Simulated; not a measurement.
# RhO2: reading a single point

```
CELL_PARAMETERS angstrom
4.53647 0.00000 0.00000
0.00000 4.53647 0.00000
0.00000 0.00000 2.98206
ATOMIC_POSITIONS crystal
Rh 0.00000 0.00000 0.00000
Rh 0.50000 0.50000 0.50000
O 0.30400 0.30400 0.00000
O 0.69600 0.69600 0.00000
O 0.80400 0.19600 0.50000
O 0.19600 0.80400 0.50000
```

Single point with PBE, with U_eff = 2.19 eV on Rh d (all-electron-ortho-atomic projectors), spin-orbit coupling. Cutoff 420 eV, PAW datasets, 4×4×6 Γ-centred k mesh, gaussian filling (width 0.063 eV).

The state carries no moments; the state need not be the lowest.

- Stress: The pressure is 12.9 GPa (compression positive), so with the atoms held at these fractions the cell would first expand. The principal stresses 7.7, 7.7, 23.4 GPa differ, so its shape would change too.
- Forces: The largest is on O4 (and as large on other atoms): 0.21 eV/Å, components (0.15, 0.15, 0.00). It makes 0° with the line to a nearest neighbour, Rh1 at 1.95 Å, pointing towards it.
- Charges: Bader charges in e: Rh +1.62, O -0.81. In the mean Rh gives up most and O takes most.
- Electronic structure: It is a metal, with about 3.7 states/eV a cell as the mean within 0.25 eV of the Fermi level, mostly O p (56 %) and Rh d (42 %).

Origin: a known structure type with other elements, at an estimated volume, so it need not be a known compound. Caveats: started without moments under time reversal, so no moment could form; the k mesh is coarse if the cell is a metal.

The run behind this (6 atoms in its input) took 63 s (wall time) on 2 threads (processor not recorded). The program was a development build.
